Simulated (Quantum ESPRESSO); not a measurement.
# GaAs (Amm2) in Quantum ESPRESSO: equation of state

Aim: energy against volume of GaAs in PBE, for its equilibrium volume and stiffness.

All numbers are computed with Quantum ESPRESSO 7.5; they aren't measurements. Logs are shortened: lines on timing, memory, paths and dates and some standing lists are left out, and cuts for length are marked.

## (1) The crystal as given

The structure is orthorhombic, space group Amm2 (No. 38). Conventional cell: a = 5.456 Å, b = 4.909 Å, c = 4.154 Å, α = 90.00°, β = 90.00°, γ = 90.00°. Around Ga (site symmetry mm2) lie 1 As at 1.84 Å. As (site symmetry mm2) is surrounded by 1 Ga at 1.84 Å.

The cell was built by a generator and needn't be a form met in nature.

## (2) Single point, PBE, 26.15 Å³/atom

pw.in

```
&CONTROL
  calculation = 'scf'
  prefix = 'pwscf'
  outdir = './tmp'
  pseudo_dir = './pseudo'
  tprnfor = .true.
  tstress = .true.
  disk_io = 'nowf'
/
&SYSTEM
  ibrav = 0
  nat = 2
  ntyp = 2
  ecutwfc = 70
  ecutrho = 560
  nbnd = 15
  occupations = 'smearing'
  smearing = 'fd'
  degauss = 0.00367493
/
&ELECTRONS
  conv_thr = 4d-10
  electron_maxstep = 120
  mixing_beta = 0.5
/
ATOMIC_SPECIES
Ga    69.7230 Ga.pbe-dn-kjpaw_psl.1.0.0.UPF
As    74.9216 As.pbe-n-rrkjus_psl.0.2.UPF
CELL_PARAMETERS angstrom
   5.3449428391    0.0000000000    0.0000000000
   0.0000000000    2.4041569167    2.0347595012
   0.0000000000   -2.4041569167    2.0347595012
ATOMIC_POSITIONS crystal
Ga     0.0000000000    0.1380064600    0.1380064600
As     0.0000000000    0.6942999900    0.6942999900
K_POINTS automatic
5 8 8 0 0 0
```

Potentials or basis: SSSP 1.3 efficiency PBE.

Run with:

```sh
> OMP_NUM_THREADS=1 pw.x -in pw.in > pw.out
```

pw.out:

```text
This program is part of the open-source Quantum ESPRESSO suite
     for quantum simulation of materials; please cite
         "P. Giannozzi et al., J. Phys.:Condens. Matter 21 395502 (2009);
         "P. Giannozzi et al., J. Phys.:Condens. Matter 29 465901 (2017);
         "P. Giannozzi et al., J. Chem. Phys. 152 154105 (2020);
     in publications or presentations arising from this work. More details at

     file Ga.pbe-dn-kjpaw_psl.1.0.0.UPF: wavefunction(s)  4S renormalized
     Message from routine setup:
     using ibrav=0 with symmetry is DISCOURAGED, use correct ibrav instead

     G-vector sticks info
     --------------------
     sticks:   dense  smooth     PW     G-vecs:    dense   smooth      PW
     Sum        2689    1335    401                79023    27917    4671

     Using Slab Decomposition

     bravais-lattice index     =            0
     lattice parameter (alat)  =      10.1005  a.u.
     unit-cell volume          =     352.8950 (a.u.)^3
     number of atoms/cell      =            2
     number of atomic types    =            2
     number of electrons       =        18.00
     number of Kohn-Sham states=           15
     kinetic-energy cutoff     =      70.0000  Ry
     charge density cutoff     =     560.0000  Ry
     scf convergence threshold =      4.0E-10
     mixing beta               =       0.5000
     number of iterations used =            8  plain     mixing
     Exchange-correlation= PBE
                           (   1   4   3   4   0   0   0)

     celldm(1)=  10.100478  celldm(2)=   0.000000  celldm(3)=   0.000000
     celldm(4)=   0.000000  celldm(5)=   0.000000  celldm(6)=   0.000000

     crystal axes: (cart. coord. in units of alat)
               a(1) = (   1.000000   0.000000   0.000000 )
               a(2) = (   0.000000   0.449800   0.380689 )
               a(3) = (   0.000000  -0.449800   0.380689 )

     reciprocal axes: (cart. coord. in units 2 pi/alat)
               b(1) = (  1.000000  0.000000 -0.000000 )
               b(2) = ( -0.000000  1.111604  1.313409 )
               b(3) = (  0.000000 -1.111604  1.313409 )

     PseudoPot. # 1 for Ga read from file:
     Ga.pbe-dn-kjpaw_psl.1.0.0.UPF
     Pseudo is Projector augmented-wave + core cor, Zval = 13.0
     Generated using "atomic" code by A. Dal Corso  v.5.1
     Shape of augmentation charge: PSQ
     Using radial grid of 1205 points,  6 beta functions with:
                l(1) =   0
                l(2) =   0
                l(3) =   1
                l(4) =   1
                l(5) =   2
                l(6) =   2
     Q(r) pseudized with 0 coefficients

     PseudoPot. # 2 for As read from file:
     As.pbe-n-rrkjus_psl.0.2.UPF
     Pseudo is Ultrasoft + core correction, Zval =  5.0
     Generated using "atomic" code by A. Dal Corso  v.5.0.99 svn rev. 10869
     Using radial grid of 1209 points,  4 beta functions with:
                l(1) =   0
                l(2) =   0
                l(3) =   1
                l(4) =   1
     Q(r) pseudized with 0 coefficients

     atomic species   valence    mass     pseudopotential
     Ga               13.00    69.72300     Ga( 1.00)
     As                5.00    74.92160     As( 1.00)

      4 Sym. Ops. (no inversion) found

   Cartesian axes

     site n.     atom                  positions (alat units)
         1        Ga     tau(   1) = (   0.0000000   0.0000000   0.1050750  )
         2        As     tau(   2) = (   0.0000000  -0.0000000   0.5286244  )

     number of k points=    63  Fermi-Dirac smearing, width (Ry)=  0.0037
                       cart. coord. in units 2pi/alat
        k(    1) = (   0.0000000   0.0000000   0.0000000), wk =   0.0062500
        k(    2) = (   0.0000000  -0.1389506   0.1641761), wk =   0.0250000
        k(    3) = (   0.0000000  -0.2779011   0.3283522), wk =   0.0250000
        k(    4) = (   0.0000000  -0.4168517   0.4925284), wk =   0.0250000
        k(    5) = (   0.0000000   0.5558022  -0.6567045), wk =   0.0125000
        k(    6) = (   0.0000000   0.0000000   0.3283522), wk =   0.0125000
[... 55 lines left out ...]
        k(   62) = (   0.4000000   0.8337033   0.0000000), wk =   0.0250000
        k(   63) = (   0.4000000   0.0000000  -1.3134090), wk =   0.0125000

     Dense  grid:    79023 G-vectors     FFT dimensions: (  80,  45,  45)

     Smooth grid:    27917 G-vectors     FFT dimensions: (  54,  32,  32)

     Initial potential from superposition of free atoms

     starting charge      17.9968, renormalised to      18.0000
     Starting wfcs are   13 randomized atomic wfcs +    2 random wfcs

     Self-consistent Calculation

     iteration #  1     ecut=    70.00 Ry     beta= 0.50
     Davidson diagonalization with overlap
     ethr =  1.00E-02,  avg # of iterations =  7.9

     Threshold (ethr) on eigenvalues was too large:
     Diagonalizing with lowered threshold

     Davidson diagonalization with overlap
[... 99 lines left out ...]
     5.0452   7.5440   9.3124  11.9240  12.4471  14.8518  17.5382

          k = 0.0000-0.2779 0.3284 (  3483 PWs)   bands (ev):

   -11.5865 -10.8615 -10.7210 -10.5821 -10.4232  -8.3722  -0.6288   1.8194
     5.3423   8.2810   9.9183   9.9586  12.2656  15.6098  17.0191

          k = 0.0000-0.4169 0.4925 (  3499 PWs)   bands (ev):

   -11.4341 -10.8582 -10.7441 -10.5063 -10.4333  -7.6816  -2.8656   2.9748
     6.1319   7.5415   9.3725   9.5678  12.0646  13.7382  17.1255

          k = 0.0000 0.5558-0.6567 (  3502 PWs)   bands (ev):

   -11.3864 -10.8595 -10.7540 -10.4659 -10.4370  -7.1418  -3.9500   3.8989
     6.1970   6.7334   8.7101  10.8602  11.2334  13.5629  15.7581

          k = 0.0000 0.0000 0.3284 (  3466 PWs)   bands (ev):

   -11.6231 -10.8721 -10.7137 -10.6385 -10.4155  -8.6397   1.0392   1.4273
     3.4898   7.9165  11.2397  11.2785  13.1585  15.4936  17.1920

          k = 0.0000-0.1390 0.4925 (  3476 PWs)   bands (ev):

   -11.4414 -10.8461 -10.7342 -10.6193 -10.4279  -8.2007  -0.8446   2.2611
     2.9388   8.6959   9.3214  12.4295  14.5951  14.6598  15.7164

          k = 0.0000-0.2779 0.6567 (  3493 PWs)   bands (ev):

   -11.3905 -10.8333 -10.7502 -10.5283 -10.4391  -7.3949  -2.8893   3.4385
     3.4886   7.2677   9.8164  11.2999  13.0543  14.2371  14.9083

          k = 0.0000 0.6948-0.4925 (  3501 PWs)   bands (ev):

   -11.4486 -10.8212 -10.7514 -10.4719 -10.4442  -6.8477  -3.7303   3.9996
     4.4877   6.5159   8.8935  11.0309  11.7590  13.2368  15.7737

          k = 0.0000 0.5558-0.3284 (  3490 PWs)   bands (ev):

   -11.5574 -10.8126 -10.7357 -10.4954 -10.4417  -7.4589  -2.3784   2.9151
     5.1504   7.7355   8.2070   9.5695  12.0767  14.1257  16.6987

          k = 0.0000 0.4169-0.1642 (  3501 PWs)   bands (ev):

   -11.6936 -10.8218 -10.7131 -10.5579 -10.4319  -8.1740  -0.0152   1.8524
     4.2707   8.2500   9.1913  10.6088  11.6702  15.4591  15.9418

          k = 0.0000 0.2779 0.0000 (  3490 PWs)   bands (ev):

   -11.8006 -10.8572 -10.6984 -10.5941 -10.4184  -8.5914   1.2132   2.0280
     3.9075   7.7483  10.5135  11.3678  12.5764  12.9956  15.7036

          k = 0.0000 0.0000 0.6567 (  3500 PWs)   bands (ev):

   -11.3954 -10.7881 -10.7463 -10.6089 -10.4414  -7.5799  -1.0396   0.7365
     3.1299   8.5221   9.4448  11.6900  12.8265  15.4214  15.9168

          k = 0.0000-0.1390 0.8209 (  3500 PWs)   bands (ev):

   -11.4768 -10.7517 -10.7446 -10.5290 -10.4542  -6.5823  -2.4761   0.7737
     4.2025   7.3567   8.5029  11.1121  12.5138  13.5223  16.4625
[... 198 lines left out ...]
   -11.7995 -10.8572 -10.6985 -10.5941 -10.4186  -8.5759   0.8492   2.0370
     3.9336   9.8825  10.6234  11.3905  12.2250  13.0223  13.5069

          k = 0.4000 0.0000 0.6567 (  3480 PWs)   bands (ev):

   -11.3952 -10.7881 -10.7466 -10.6086 -10.4415  -7.5666  -1.0195   0.7514
     2.7751   8.0985  11.1898  12.0325  12.5206  14.9832  16.7209

          k = 0.4000-0.1390 0.8209 (  3497 PWs)   bands (ev):

   -11.4766 -10.7521 -10.7445 -10.5287 -10.4544  -6.5708  -2.4561   0.7895
     3.8973   6.8818   8.6026  11.6918  13.5979  16.1151  16.1284

          k = 0.4000 0.8337-0.3284 (  3504 PWs)   bands (ev):

   -11.5888 -10.7464 -10.7212 -10.4774 -10.4606  -6.0502  -3.0376   1.7997
     4.0266   6.1738   6.8898  12.2685  14.2986  15.3480  16.1722

          k = 0.4000 0.6948-0.1642 (  3497 PWs)   bands (ev):

   -11.6753 -10.7313 -10.7173 -10.4939 -10.4583  -6.8228  -1.4444   2.4503
     2.9388   5.0942   8.6703  12.2678  13.7428  14.7720  15.6069

          k = 0.4000 0.5558 0.0000 (  3494 PWs)   bands (ev):

   -11.7165 -10.7533 -10.7168 -10.5364 -10.4473  -7.6419   0.4904   2.0042
     2.0567   6.5840  10.1620  11.7444  13.2286  14.2984  15.0872

          k = 0.4000-0.0000 0.9851 (  3507 PWs)   bands (ev):

   -11.6148 -10.7495 -10.6585 -10.4983 -10.4684  -5.4288  -1.8168  -1.1397
     4.6428   5.7481   7.2716  10.4176  14.6940  15.8654  16.7886

          k = 0.4000 0.9727-0.1642 (  3506 PWs)   bands (ev):

   -11.7139 -10.7431 -10.6231 -10.4747 -10.4710  -4.9778  -1.9915  -0.3669
     3.4805   4.4749   8.2443  10.6501  13.3754  15.0768  17.0591

          k = 0.4000 0.8337 0.0000 (  3501 PWs)   bands (ev):

   -11.7352 -10.7349 -10.6386 -10.4812 -10.4712  -5.8919  -0.7287   0.3357
     3.0883   3.6592   9.2748  11.6529  12.6539  13.8718  16.3736

          k = 0.4000 0.0000-1.3134 (  3512 PWs)   bands (ev):

   -11.7618 -10.7423 -10.5880 -10.4798 -10.4613  -4.2319  -1.8173  -0.7986
     2.0545   4.7233   9.3719   9.8815  11.9156  15.8993  16.9910

     the Fermi energy is     5.2617 ev

!    total energy              =    -295.74496870 Ry
     estimated scf accuracy    <          1.4E-10 Ry
     smearing contrib. (-TS)   =      -0.00044298 Ry
     internal energy E=F+TS    =    -295.74452572 Ry

     The total energy is F=E-TS. E is the sum of the following terms:
     one-electron contribution =    -172.86766817 Ry
     hartree contribution      =     101.01193203 Ry
     xc contribution           =     -47.93221583 Ry
     ewald contribution        =     -64.16513796 Ry
     one-center paw contrib.   =    -111.79143579 Ry

     convergence has been achieved in  13 iterations

     Forces acting on atoms (cartesian axes, Ry/au):

     atom    1 type  1   force =     0.00000000   -0.00000000    0.57702059
     atom    2 type  2   force =     0.00000000    0.00000000   -0.57702059

     Total force =     0.816030     Total SCF correction =     0.000002

     Computing stress (Cartesian axis) and pressure

          total   stress  (Ry/bohr**3)                   (kbar)     P=      504.57
  -0.00001042   0.00000000   0.00000000           -1.53        0.00        0.00
   0.00000000   0.00212293   0.00000000            0.00      312.29        0.00
   0.00000000  -0.00000000   0.00817744            0.00       -0.00     1202.94

=------------------------------------------------------------------------------=
   JOB DONE.
=------------------------------------------------------------------------------=
```

Wall time 1.7 min (1 thread of Intel Xeon Platinum 8259CL at 2.50GHz (Skylake/Cascade Lake), shared host); peak memory 0.36 GiB.

What came out:

```
Free energy            : -4023.8153 eV
Pressure               : 50.5 GPa
Largest force          : 14.836 eV/Å
Band gap on the k mesh : none (metal or under the smearing width)
```

Caveat: this functional lacks dispersion, which binds the layers, so the pressure and a relaxed spacing across them are unreliable; forces of over 1 eV/Å show positions far from the minimum, so gaps and moduli don't describe the material at rest.

## (3) Single point, PBE, 26.70 Å³/atom

Edit pw.in of step 2 so:

```diff
@@ -29,5 +29,5 @@
 CELL_PARAMETERS angstrom
-   5.3449428391    0.0000000000    0.0000000000
-   0.0000000000    2.4041569167    2.0347595012
-   0.0000000000   -2.4041569167    2.0347595012
+   5.3825845218    0.0000000000    0.0000000000
+   0.0000000000    2.4210881570    2.0490892655
+   0.0000000000   -2.4210881570    2.0490892655
 ATOMIC_POSITIONS crystal
```

Potentials or basis: SSSP 1.3 efficiency PBE.

Run with:

```sh
> OMP_NUM_THREADS=1 pw.x -in pw.in > pw.out
```

It took 95 s on 1 thread of Intel Xeon Platinum 8259CL at 2.50GHz (Skylake/Cascade Lake), shared host; peak memory 0.37 GiB.

The run converged. Its results:

* Free energy: -4024.1527 eV
* Pressure: 46.3 GPa
* Largest force: 14.127 eV/Å
* Band gap on the k mesh: none (metal or under the smearing width)

Caveat: this functional lacks dispersion, which binds the layers, so the pressure and a relaxed spacing across them are unreliable; forces of over 1 eV/Å show positions far from the minimum, so gaps and moduli don't describe the material at rest.

## (4) Single point, PBE, 27.26 Å³/atom

Edit pw.in of step 3 so:

```diff
@@ -29,5 +29,5 @@
 CELL_PARAMETERS angstrom
-   5.3825845218    0.0000000000    0.0000000000
-   0.0000000000    2.4210881570    2.0490892655
-   0.0000000000   -2.4210881570    2.0490892655
+   5.4197069675    0.0000000000    0.0000000000
+   0.0000000000    2.4377858444    2.0632213622
+   0.0000000000   -2.4377858444    2.0632213622
 ATOMIC_POSITIONS crystal
```

Run with:

```sh
> OMP_NUM_THREADS=1 pw.x -in pw.in > pw.out
```

Run time: 2.4 min. Hardware: 1 thread of Intel Xeon Platinum 8259CL at 2.50GHz (Skylake/Cascade Lake), shared host; peak memory 0.38 GiB.

It converged, with:

| Item | Value |
| --- | --- |
| Free energy | -4024.4626 eV |
| Pressure | 42.6 GPa |
| Largest force | 13.459 eV/Å |
| Band gap on the k mesh | none (metal or under the smearing width) |

Caveat: this functional lacks dispersion, which binds the layers, so the pressure and a relaxed spacing across them are unreliable; forces of over 1 eV/Å show positions far from the minimum, so gaps and moduli don't describe the material at rest.

## (5) Single point, PBE, 27.82 Å³/atom

Edit pw.in of step 4 so:

```diff
@@ -29,5 +29,5 @@
 CELL_PARAMETERS angstrom
-   5.4197069675    0.0000000000    0.0000000000
-   0.0000000000    2.4377858444    2.0632213622
-   0.0000000000   -2.4377858444    2.0632213622
+   5.4563277200    0.0000000000    0.0000000000
+   0.0000000000    2.4542578700    2.0771624700
+   0.0000000000   -2.4542578700    2.0771624700
 ATOMIC_POSITIONS crystal
```

Run with:

```sh
> OMP_NUM_THREADS=1 pw.x -in pw.in > pw.out
```

It took 2.3 min on 1 thread of Intel Xeon Platinum 8259CL at 2.50GHz (Skylake/Cascade Lake), shared host; peak memory 0.38 GiB.

Results (log left out):

```yaml
Free_energy: -4024.7473 eV
Pressure: 39.1 GPa
Largest_force: 12.829 eV/Å
Band_gap_on_the_k_mesh: none (metal or under the smearing width)
```

Caveat: this functional lacks dispersion, which binds the layers, so the pressure and a relaxed spacing across them are unreliable; forces of over 1 eV/Å show positions far from the minimum, so gaps and moduli don't describe the material at rest.

## (6) Single point, PBE, 28.37 Å³/atom

Edit pw.in of step 5 so:

```diff
@@ -29,5 +29,5 @@
 CELL_PARAMETERS angstrom
-   5.4563277200    0.0000000000    0.0000000000
-   0.0000000000    2.4542578700    2.0771624700
-   0.0000000000   -2.4542578700    2.0771624700
+   5.4924633938    0.0000000000    0.0000000000
+   0.0000000000    2.4705117071    2.0909189137
+   0.0000000000   -2.4705117071    2.0909189137
 ATOMIC_POSITIONS crystal
```

Potentials or basis: SSSP 1.3 efficiency PBE.

Run with:

```sh
> OMP_NUM_THREADS=1 pw.x -in pw.in > pw.out
```

Wall time 2.1 min (1 thread of Intel Xeon Platinum 8259CL at 2.50GHz (Skylake/Cascade Lake), shared host); peak memory 0.39 GiB.

Results (log left out):

```yaml
Free_energy: -4025.0090 eV
Pressure: 35.9 GPa
Largest_force: 12.234 eV/Å
Band_gap_on_the_k_mesh: none (metal or under the smearing width)
```

Caveat: this functional lacks dispersion, which binds the layers, so the pressure and a relaxed spacing across them are unreliable; forces of over 1 eV/Å show positions far from the minimum, so gaps and moduli don't describe the material at rest.

## (7) Single point, PBE, 28.93 Å³/atom

Edit pw.in of step 6 so:

```diff
@@ -29,5 +29,5 @@
 CELL_PARAMETERS angstrom
-   5.4924633938    0.0000000000    0.0000000000
-   0.0000000000    2.4705117071    2.0909189137
-   0.0000000000   -2.4705117071    2.0909189137
+   5.5281297398    0.0000000000    0.0000000000
+   0.0000000000    2.4865544404    2.1044966897
+   0.0000000000   -2.4865544404    2.1044966897
 ATOMIC_POSITIONS crystal
```

Run with:

```sh
> OMP_NUM_THREADS=1 pw.x -in pw.in > pw.out
```

Run time: 2 min. Hardware: 1 thread of Intel Xeon Platinum 8259CL at 2.50GHz (Skylake/Cascade Lake), shared host; peak memory 0.4 GiB.

The run converged. Its results:

- Free energy: -4025.2494 eV
- Pressure: 33.0 GPa
- Largest force: 11.672 eV/Å
- Band gap on the k mesh: none (metal or under the smearing width)

Caveat: forces of over 1 eV/Å show positions far from the minimum, so gaps and moduli don't describe the material at rest.

## (8) Single point, PBE, 29.48 Å³/atom

Edit pw.in of step 7 so:

```diff
@@ -29,5 +29,5 @@
 CELL_PARAMETERS angstrom
-   5.5281297398    0.0000000000    0.0000000000
-   0.0000000000    2.4865544404    2.1044966897
-   0.0000000000   -2.4865544404    2.1044966897
+   5.5633417066    0.0000000000    0.0000000000
+   0.0000000000    2.5023927938    2.1179014887
+   0.0000000000   -2.5023927938    2.1179014887
 ATOMIC_POSITIONS crystal
```

Run with:

```sh
> OMP_NUM_THREADS=1 pw.x -in pw.in > pw.out
```

Run time: 2.2 min. Hardware: 1 thread of Intel Xeon Platinum 8259CL at 2.50GHz (Skylake/Cascade Lake), shared host; peak memory 0.4 GiB.

The run converged. Its results:

```
Free energy            : -4025.4702 eV
Pressure               : 30.3 GPa
Largest force          : 11.141 eV/Å
Band gap on the k mesh : none (metal or under the smearing width)
```

Caveat: forces of over 1 eV/Å show positions far from the minimum, so gaps and moduli don't describe the material at rest.

## (9) Equation of state, PBE

Potentials or basis: SSSP 1.3 efficiency PBE.

This step only gathers the single runs of the series.

Results:

```yaml
Equilibrium_volume: outside the volumes run
```

Energy against volume, from the lowest point:
```csv
volume (Å³/atom),energy (meV/atom)
26.147,827.48
26.703,658.79
27.259,503.84
27.816,361.46
28.372,230.64
28.928,110.43
29.485,0.00
```

Caveat: this functional lacks dispersion, which binds the layers, so the pressure and a relaxed spacing across them are unreliable.
